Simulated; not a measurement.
# LaHg (CsCl type): zero-pressure volume and bulk modulus with PBEsol

What volume and stiffness does PBEsol give for LaHg (CsCl type)?

Program: an electronic-structure code. Level of theory: DFT PBEsol, scalar-relativistic, plane waves, PAW. These are calculated values, not measurements.

### 1 The starting structure

The structure is cubic, space group Pm-3m (No. 221). Conventional cell: a = 3.837 Å, b = 3.837 Å, c = 3.837 Å, α = 90.00°, β = 90.00°, γ = 90.00°. Around La (site symmetry m-3m) lie 8 Hg at 3.32 Å. Around Hg (site symmetry m-3m) lie 8 La at 3.32 Å.

Structure file:

```xyz
2
Lattice="3.8370 0.0000 0.0000 0.0000 3.8370 0.0000 0.0000 0.0000 3.8370" Properties=species:S:1:pos:R:3 pbc="T T T"
La    0.0000    0.0000    0.0000
Hg    1.9185    1.9185    1.9185
```

An earlier run on this cell at PBE gave 3.61 GPa at 28.245 Å³/atom (8×8×8 mesh), metallic. The cell is compressed at this level.

### 2 At the given cell

input.yaml reads:

```yaml
crystal:
  lattice:
    - [3.8369977981, 0.0, 0.0]
    - [0.0, 3.8369977981, 0.0]
    - [0.0, 0.0, 3.8369977981]
  atoms:
    - { symbol: La, position: [0.0, 0.0, 0.0] }
    - { symbol: Hg, position: [0.5, 0.5, 0.5] }
basis:
  ecutwfc: 420
  ecutrho_ratio: 4
kpoints:
  mp_grid: { grid: [8, 8, 8] }
hamiltonian:
  xc: pbesol
scf:
  occupations: { method: gaussian, width: 0.05 }
output:
  forces: true
  stress: true
  eigenvalues: true
```

On the command line:

```
dft run input.yaml --threads 4 --pin off --max-ram 6144MiB --backend cpu --events-out ev --progress --plain --runs-dir out
```

What it wrote, shortened:

```text
Warning: RAYON_NUM_THREADS=4 ignored (pool sized by the plan → 4); use --threads N
[...]
Pseudopotentials: kind: paw
Pseudopotential: La, paw, valence charge 11, recommended cutoff 420 eV (normal), La.paw
Pseudopotential: Hg, paw, valence charge 20, recommended cutoff 420 eV (normal), Hg.paw
Functional definition: PBEsol
[...]
Crystal: 2 atoms, lattice volume = 56.490 Å³
Basis set: ecut = 420 eV, 1141 PW (Γ), exchange–correlation on 54×54×54 points (8 copies of the dense FFT grid, shifted against one another)
Bands: 20, of which v1, the nominal top of the filled ones, is band 16 counted from 1 (15 counted from 0)
Symmetry: 48 space group operations
Space group: Pm-3m (ITA 221), of the structure as read, at distance tolerance 3.8e-5 Å
k-points: 35 of 512
[...]
SCF iter   1: F=—  HF=-19830.373154 eV  |F-HF|=—  |Δ(HF+E_count)|=         —  Δρ=3.50e-3  dr2=6.06e-3  ethr=1.77e-3  ⟨swp⟩=4.1  Hψ=2865  notcnv=0
[...]
SCF iter   6: F=-19830.370978 eV  HF=-19830.370978 eV  |F-HF|=1.57e-9  |Δ(HF+E_count)|=   1.89e-8  Δρ=3.75e-6  dr2=7.06e-9  ethr=3.23e-10  ⟨swp⟩=7.3  Hψ=3177  notcnv=0
[...]
SCF converged after 6 iterations
Free energy (F): -19830.370978 eV
[...]
E sigma→0 (E₀):  -19830.368463 eV
Entropy (-TS):   -0.005031 eV (-2.515 meV/atom)
Fermi energy:    13.789305 eV
[...]
--- Forces (eV/Å), atoms counted from 1 ---
  atom   1  La    -0.00000000     0.00000000     0.00000000
  atom   2  Hg     0.00000000     0.00000000     0.00000000
[...]
--- Stress (GPa, compression-positive) ---
        0.157565      -0.000000       0.000000
        0.000000       0.157565       0.000000
        0.000000       0.000000       0.157565
  P = ⅓ Tr σ = 0.1576 GPa (1.576 kbar)
--- Band table (eV; the first three rows and the last of 35) ---
  k-point 0: bands = ["-101.6185", "-49.9763", "-49.9763", "-49.9763", "-19.2482", "-2.6618", "-2.6618", "-2.6618", "6.1882", "6.1882", "6.6372", "6.6372", "6.6372", "6.7057", "13.7297", "13.7297", "15.2518", "15.2518", "15.2518", "15.3599"]
[...]
```

It took 0.84 s on 4 threads of Arm Neoverse V1, shared host; peak memory 0.37 GiB.

In short: volume 28.245 Å³/atom, pressure 0.16 GPa, a metal on this mesh.

### 3 Stepping to 28.358 Å³/atom

input.yaml: that of step 2 with these lines changed.

```diff
@@ -2,5 +2,5 @@
   lattice:
-    - [3.8369977981, 0.0, 0.0]
-    - [0.0, 3.8369977981, 0.0]
-    - [0.0, 0.0, 3.8369977981]
+    - [3.842106989, 0.0, 0.0]
+    - [0.0, 3.842106989, 0.0]
+    - [0.0, 0.0, 3.842106989]
   atoms:
```

On the command line:

```
dft run input.yaml --threads 4 --pin off --max-ram 6144MiB --backend cpu --events-out ev --progress --plain --runs-dir out
```

What it wrote, shortened:

```text
Warning: RAYON_NUM_THREADS=4 ignored (pool sized by the plan → 4); use --threads N
[...]
[... 4 set-up lines as earlier in the session ...]
[...]
Crystal: 2 atoms, lattice volume = 56.716 Å³
Basis set: ecut = 420 eV, 1141 PW (Γ), exchange–correlation on 54×54×54 points (8 copies of the dense FFT grid, shifted against one another)
Bands: 20, of which v1, the nominal top of the filled ones, is band 16 counted from 1 (15 counted from 0)
[... 2 set-up lines as earlier in the session ...]
k-points: 35 of 512
[...]
SCF iter   1: F=—  HF=-19830.373229 eV  |F-HF|=—  |Δ(HF+E_count)|=         —  Δρ=3.52e-3  dr2=6.20e-3  ethr=1.77e-3  ⟨swp⟩=3.9  Hψ=2885  notcnv=0
[...]
SCF iter   6: F=-19830.371038 eV  HF=-19830.371038 eV  |F-HF|=1.38e-9  |Δ(HF+E_count)|=   1.95e-8  Δρ=3.99e-6  dr2=7.41e-9  ethr=3.23e-10  ⟨swp⟩=7.3  Hψ=3166  notcnv=0
[...]
SCF converged after 6 iterations
Free energy (F): -19830.371038 eV
[...]
E sigma→0 (E₀):  -19830.368499 eV
Entropy (-TS):   -0.005076 eV (-2.538 meV/atom)
Fermi energy:    13.724892 eV
[...]
--- Forces (eV/Å), atoms counted from 1 ---
  atom   1  La     0.00000000     0.00000000     0.00000000
  atom   2  Hg     0.00000000     0.00000000     0.00000000
[...]
--- Stress (GPa, compression-positive) ---
       -0.074609       0.000000       0.000000
       -0.000000      -0.074609       0.000000
        0.000000       0.000000      -0.074609
  P = ⅓ Tr σ = -0.0746 GPa (-0.746 kbar)
--- Band table (eV; the first three rows and the last of 35) ---
  k-point 0: bands = ["-101.6752", "-50.0329", "-50.0329", "-50.0329", "-19.3227", "-2.7378", "-2.7378", "-2.7378", "6.1373", "6.1373", "6.5814", "6.5814", "6.5814", "6.6551", "13.6646", "13.6646", "15.1767", "15.1767", "15.1767", "15.2843"]
[...]
```

Run time: 0.84 s. Hardware: 4 threads of Arm Neoverse V1, shared host; peak memory 0.37 GiB.

Read off: volume 28.358 Å³/atom, pressure -0.07 GPa, a metal on this mesh.

### 4 Volume × 0.98 of the new zero

input.yaml: that of step 3 with these lines changed.

```diff
@@ -2,5 +2,5 @@
   lattice:
-    - [3.842106989, 0.0, 0.0]
-    - [0.0, 3.842106989, 0.0]
-    - [0.0, 0.0, 3.842106989]
+    - [3.8163202591, 0.0, 0.0]
+    - [0.0, 3.8163202591, 0.0]
+    - [0.0, 0.0, 3.8163202591]
   atoms:
```

On the command line:

```
dft run input.yaml --threads 4 --pin off --max-ram 6144MiB --backend cpu --events-out ev --progress --plain --runs-dir out
```

What it wrote, shortened:

```text
Warning: RAYON_NUM_THREADS=4 ignored (pool sized by the plan → 4); use --threads N
[...]
[... 4 set-up lines as earlier in the session ...]
[...]
Crystal: 2 atoms, lattice volume = 55.582 Å³
Basis set: ecut = 420 eV, 1045 PW (Γ), exchange–correlation on 54×54×54 points (8 copies of the dense FFT grid, shifted against one another)
Bands: 20, of which v1, the nominal top of the filled ones, is band 16 counted from 1 (15 counted from 0)
[... 2 set-up lines as earlier in the session ...]
k-points: 35 of 512
[...]
SCF iter   1: F=—  HF=-19830.369455 eV  |F-HF|=—  |Δ(HF+E_count)|=         —  Δρ=3.44e-3  dr2=5.53e-3  ethr=1.77e-3  ⟨swp⟩=4.1  Hψ=2879  notcnv=0
[...]
SCF iter   6: F=-19830.367324 eV  HF=-19830.367324 eV  |F-HF|=1.83e-9  |Δ(HF+E_count)|=   1.27e-8  Δρ=3.33e-6  dr2=6.72e-9  ethr=3.17e-10  ⟨swp⟩=3.9  Hψ=2954  notcnv=0
[...]
SCF converged after 6 iterations
Free energy (F): -19830.367324 eV
[...]
E sigma→0 (E₀):  -19830.364935 eV
Entropy (-TS):   -0.004778 eV (-2.389 meV/atom)
Fermi energy:    14.053042 eV
[...]
--- Forces (eV/Å), atoms counted from 1 ---
  atom   1  La    -0.00000000     0.00000000    -0.00000000
  atom   2  Hg     0.00000000     0.00000000     0.00000000
[...]
--- Stress (GPa, compression-positive) ---
        1.142134       0.000000       0.000000
       -0.000000       1.142134       0.000000
        0.000000       0.000000       1.142134
  P = ⅓ Tr σ = 1.1421 GPa (11.421 kbar)
--- Band table (eV; the first three rows and the last of 35) ---
  k-point 0: bands = ["-101.3866", "-49.7445", "-49.7445", "-49.7445", "-18.9434", "-2.3510", "-2.3510", "-2.3510", "6.3962", "6.3962", "6.8660", "6.8660", "6.8660", "6.9141", "13.9967", "13.9967", "15.5596", "15.5596", "15.5596", "15.6693"]
[...]
```

It took 0.83 s on 4 threads of Arm Neoverse V1, shared host; peak memory 0.37 GiB.

This gives: volume 27.791 Å³/atom, pressure 1.14 GPa, a metal on this mesh.

### 5 Volume × 1.02 of the new zero

input.yaml: that of step 4 with these lines changed.

```diff
@@ -2,5 +2,5 @@
   lattice:
-    - [3.8163202591, 0.0, 0.0]
-    - [0.0, 3.8163202591, 0.0]
-    - [0.0, 0.0, 3.8163202591]
+    - [3.8675521477, 0.0, 0.0]
+    - [0.0, 3.8675521477, 0.0]
+    - [0.0, 0.0, 3.8675521477]
   atoms:
```

On the command line:

```
dft run input.yaml --threads 4 --pin off --max-ram 6144MiB --backend cpu --events-out ev --progress --plain --runs-dir out
```

What it wrote, shortened:

```text
Warning: RAYON_NUM_THREADS=4 ignored (pool sized by the plan → 4); use --threads N
[...]
[... 4 set-up lines as earlier in the session ...]
[...]
Crystal: 2 atoms, lattice volume = 57.851 Å³
Basis set: ecut = 420 eV, 1141 PW (Γ), exchange–correlation on 54×54×54 points (8 copies of the dense FFT grid, shifted against one another)
Bands: 20, of which v1, the nominal top of the filled ones, is band 16 counted from 1 (15 counted from 0)
[... 1 set-up line as earlier in the session ...]
Space group: Pm-3m (ITA 221), of the structure as read, at distance tolerance 3.9e-5 Å
k-points: 35 of 512
[...]
SCF iter   1: F=—  HF=-19830.369097 eV  |F-HF|=—  |Δ(HF+E_count)|=         —  Δρ=3.61e-3  dr2=7.00e-3  ethr=1.77e-3  ⟨swp⟩=4.3  Hψ=2761  notcnv=0
[...]
SCF iter   6: F=-19830.366568 eV  HF=-19830.366568 eV  |F-HF|=1.11e-9  |Δ(HF+E_count)|=   3.88e-8  Δρ=3.80e-6  dr2=6.67e-9  ethr=3.23e-10  ⟨swp⟩=6.7  Hψ=3107  notcnv=0
[...]
SCF converged after 6 iterations
Free energy (F): -19830.366568 eV
[...]
E sigma→0 (E₀):  -19830.363964 eV
Entropy (-TS):   -0.005207 eV (-2.603 meV/atom)
Fermi energy:    13.408485 eV
[...]
--- Forces (eV/Å), atoms counted from 1 ---
  atom   1  La     0.00000000     0.00000000     0.00000000
  atom   2  Hg     0.00000000    -0.00000000    -0.00000000
[...]
--- Stress (GPa, compression-positive) ---
       -1.168977       0.000000       0.000000
        0.000000      -1.168977       0.000000
        0.000000       0.000000      -1.168977
  P = ⅓ Tr σ = -1.1690 GPa (-11.690 kbar)
--- Band table (eV; the first three rows and the last of 35) ---
  k-point 0: bands = ["-101.9531", "-50.3108", "-50.3108", "-50.3108", "-19.6889", "-3.1106", "-3.1106", "-3.1106", "5.8868", "5.8868", "6.3069", "6.3069", "6.3069", "6.4075", "13.3453", "13.3453", "14.8081", "14.8081", "14.8081", "14.9133"]
[...]
```

Wall time 0.84 s (4 threads of Arm Neoverse V1, shared host); peak memory 0.37 GiB.

Result: volume 28.925 Å³/atom, pressure -1.17 GPa, a metal on this mesh.

### 6 Volume × 0.96 of the new zero

input.yaml: that of step 5 with these lines changed.

```diff
@@ -2,5 +2,5 @@
   lattice:
-    - [3.8675521477, 0.0, 0.0]
-    - [0.0, 3.8675521477, 0.0]
-    - [0.0, 0.0, 3.8675521477]
+    - [3.7901802589, 0.0, 0.0]
+    - [0.0, 3.7901802589, 0.0]
+    - [0.0, 0.0, 3.7901802589]
   atoms:
```

On the command line:

```
dft run input.yaml --threads 4 --pin off --max-ram 6144MiB --backend cpu --events-out ev --progress --plain --runs-dir out
```

What it wrote, shortened:

```text
Warning: RAYON_NUM_THREADS=4 ignored (pool sized by the plan → 4); use --threads N
[...]
[... 4 set-up lines as earlier in the session ...]
[...]
Crystal: 2 atoms, lattice volume = 54.448 Å³
Basis set: ecut = 420 eV, 1045 PW (Γ), exchange–correlation on 54×54×54 points (8 copies of the dense FFT grid, shifted against one another)
Bands: 20, of which v1, the nominal top of the filled ones, is band 16 counted from 1 (15 counted from 0)
[... 2 set-up lines as earlier in the session ...]
k-points: 35 of 512
[...]
SCF iter   1: F=—  HF=-19830.356475 eV  |F-HF|=—  |Δ(HF+E_count)|=         —  Δρ=3.39e-3  dr2=5.07e-3  ethr=1.77e-3  ⟨swp⟩=4.1  Hψ=2846  notcnv=0
[...]
SCF iter   6: F=-19830.354540 eV  HF=-19830.354540 eV  |F-HF|=6.11e-10  |Δ(HF+E_count)|=   2.99e-9  Δρ=3.29e-6  dr2=5.14e-9  ethr=3.23e-10  ⟨swp⟩=7.0  Hψ=3167  notcnv=0
[...]
SCF converged after 6 iterations
Free energy (F): -19830.354540 eV
[...]
E sigma→0 (E₀):  -19830.352365 eV
Entropy (-TS):   -0.004349 eV (-2.175 meV/atom)
Fermi energy:    14.393703 eV
[...]
--- Forces (eV/Å), atoms counted from 1 ---
  atom   1  La    -0.00000000     0.00000000     0.00000000
  atom   2  Hg     0.00000000     0.00000000    -0.00000000
[...]
--- Stress (GPa, compression-positive) ---
        2.495633       0.000000       0.000000
       -0.000000       2.495633       0.000000
        0.000000       0.000000       2.495633
  P = ⅓ Tr σ = 2.4956 GPa (24.956 kbar)
--- Band table (eV; the first three rows and the last of 35) ---
  k-point 0: bands = ["-101.0867", "-49.4448", "-49.4448", "-49.4448", "-18.5506", "-1.9498", "-1.9498", "-1.9498", "6.6645", "6.6645", "7.1616", "7.1616", "7.1616", "7.1857", "14.3426", "14.3426", "15.9575", "15.9575", "15.9575", "16.0689"]
[...]
```

It took 0.82 s on 4 threads of Arm Neoverse V1, shared host; peak memory 0.37 GiB.

Result: volume 27.224 Å³/atom, pressure 2.50 GPa, no gap.

### 7 Volume × 1.04 of the new zero

input.yaml: that of step 6 with these lines changed.

```diff
@@ -2,5 +2,5 @@
   lattice:
-    - [3.7901802589, 0.0, 0.0]
-    - [0.0, 3.7901802589, 0.0]
-    - [0.0, 0.0, 3.7901802589]
+    - [3.8926668264, 0.0, 0.0]
+    - [0.0, 3.8926668264, 0.0]
+    - [0.0, 0.0, 3.8926668264]
   atoms:
```

On the command line:

```
dft run input.yaml --threads 4 --pin off --max-ram 6144MiB --backend cpu --events-out ev --progress --plain --runs-dir out
```

What it wrote, shortened:

```text
Warning: RAYON_NUM_THREADS=4 ignored (pool sized by the plan → 4); use --threads N
[...]
[... 4 set-up lines as earlier in the session ...]
[...]
Crystal: 2 atoms, lattice volume = 58.985 Å³
Basis set: ecut = 420 eV, 1189 PW (Γ), exchange–correlation on 54×54×54 points (8 copies of the dense FFT grid, shifted against one another)
Bands: 20, of which v1, the nominal top of the filled ones, is band 16 counted from 1 (15 counted from 0)
[... 2 set-up lines as earlier in the session ...]
k-points: 35 of 512
[...]
SCF iter   1: F=—  HF=-19830.357330 eV  |F-HF|=—  |Δ(HF+E_count)|=         —  Δρ=3.69e-3  dr2=7.73e-3  ethr=1.77e-3  ⟨swp⟩=4.4  Hψ=2700  notcnv=0
[...]
SCF iter   6: F=-19830.354739 eV  HF=-19830.354739 eV  |F-HF|=1.79e-9  |Δ(HF+E_count)|=   4.63e-8  Δρ=4.57e-6  dr2=9.57e-9  ethr=3.23e-10  ⟨swp⟩=6.8  Hψ=3114  notcnv=0
[...]
SCF converged after 6 iterations
Free energy (F): -19830.354739 eV
[...]
E sigma→0 (E₀):  -19830.352136 eV
Entropy (-TS):   -0.005207 eV (-2.604 meV/atom)
Fermi energy:    13.103234 eV
[...]
--- Forces (eV/Å), atoms counted from 1 ---
  atom   1  La    -0.00000000     0.00000000     0.00000000
  atom   2  Hg     0.00000000    -0.00000000     0.00000000
[...]
--- Stress (GPa, compression-positive) ---
       -2.154278       0.000000       0.000000
       -0.000000      -2.154278       0.000000
        0.000000       0.000000      -2.154278
  P = ⅓ Tr σ = -2.1543 GPa (-21.543 kbar)
--- Band table (eV; the first three rows and the last of 35) ---
  k-point 0: bands = ["-102.2216", "-50.5793", "-50.5793", "-50.5793", "-20.0424", "-3.4701", "-3.4701", "-3.4701", "5.6441", "5.6441", "6.0417", "6.0417", "6.0417", "6.1705", "13.0384", "13.0384", "14.4532", "14.4532", "14.4532", "14.5557"]
[...]
```

Wall time 0.84 s (4 threads of Arm Neoverse V1, shared host); peak memory 0.37 GiB.

Read off: volume 29.493 Å³/atom, pressure -2.15 GPa, a metal on this mesh.

### 8 Energy and pressure against volume

Energies have the smearing extrapolated to zero and count from the lowest point.

| volume (Å³/atom) | energy (meV/atom) | pressure (GPa) |
| --- | --- | --- |
| 27.224 | 8.07 | 2.50 |
| 27.791 | 1.78 | 1.14 |
| 28.358 | 0.00 | -0.07 |
| 28.925 | 2.27 | -1.17 |
| 29.493 | 8.18 | -2.15 |

volume (Å³/atom), energy (meV/atom) and a bar:
```
    27.22        8.1 ##############################
    27.79        1.8 #######
    28.36        0.0 
    28.93        2.3 ########
    29.49        8.2 ##############################
```

### 9 Outcome

| quantity | value |
| --- | --- |
| V0 | 28.314 Å³/atom |
| B0 | 58 GPa |
| gap on the mesh | none (metal) |
| time in all | 5 s |

**Reading.** PBEsol puts the minimum at 28.31 Å³/atom, +0.2 % from the cell given, which stood at 3.6 GPa under PBE, with a bulk modulus of 58 GPa. The PAW datasets were made for PBE. Spin–orbit coupling is left out, though the cell holds Hg; in elements this heavy it can shift levels and gaps by tenths of an eV.
